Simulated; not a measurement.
All numbers below come from DFT PBE, scalar-relativistic, plane waves, PAW. All cells share a 420 eV cutoff and Γ-centred k meshes spaced at most about 0.3 Å⁻¹ (about 0.25 or finer for metals, 2π included). No spin polarisation.

Each guess is relaxed in cell and atoms at zero pressure, on a coarse mesh first where it starts far from rest and then on a converged one. The steps can't lower the symmetry of the start, but it can rise. Energies are static (0 K, no zero-point motion).

Two unrelaxed guesses for Si4BW:

Guess 1.

```xyz
6
Lattice="3.6685 0.0000 0.0000 -1.8342 3.1770 0.0000 0.0000 0.0000 7.8529" Properties=species:S:1:pos:R:3 pbc="T T T"
Si    0.0000    2.1180    2.6127
Si    0.0000    2.1180    5.2402
Si    1.8343    1.0590    5.2402
Si    1.8343    1.0590    2.6127
B     0.0000    0.0000    3.9264
W     0.0000    0.0000    0.0000
```

Guess 2.

```xyz
6
Lattice="0.0000 3.5658 3.5658 3.5658 0.0000 3.5658 3.5658 3.5658 0.0000" Properties=species:S:1:pos:R:3 pbc="T T T"
Si    2.6741    4.4575    4.4575
Si    2.6741    2.6741    2.6741
Si    4.4575    2.6741    4.4575
Si    4.4575    4.4575    2.6741
B     5.3487    5.3487    5.3487
W     0.0000    0.0000    0.0000
```

Question: Which guess leads to the lower structure, and by how much?

Answer: Guess 1 ends lower, by 0.35 eV/atom. Guess 1: P6/mmm at 15.3 Å³/atom → P6/mmm at 13.3 Å³/atom; Guess 2: F-43m at 15.1 Å³/atom → F-43m at 13.1 Å³/atom. The shortest distance is 2.36 Å (Si–Si) in the end of guess 1 and 2.39 Å (Si–Si) in the end of guess 2. The end of guess 1 and the end of guess 2 both hold Si–Si bonds in all directions. End of guess 1. Conventional cell: a = 4.404 Å, c = 4.740 Å. Around Si lie 2 Si at 2.36–2.38 Å, 3 Si at 2.54 Å, 3 B at 2.80 Å and 3 W at 2.81 Å; around B lie 2 W at 2.37 Å and 12 Si at 2.80 Å; around W lie 2 B at 2.37 Å and 12 Si at 2.81 Å. End of guess 2. Conventional cell: a = 6.797 Å. Around Si lie 6 Si at 2.39–2.42 Å, 3 B at 2.82 Å and 3 W at 2.82 Å; B has 12 Si at 2.82 Å and 4 W at 2.94 Å; around W lie 12 Si at 2.82 Å and 4 B at 2.94 Å.

Ends held by symmetry can be saddle points. Neither end is the lowest form computed: that has space group P4/m (No. 83) and lies 0.31 eV/atom below the better end. Even the lowest of the cells shown lies +0.56 eV/atom against the elements. These runs have no spin–orbit coupling, which can matter for W.

Some types were kept out of the candidates beforehand, so the set may lack a known form.
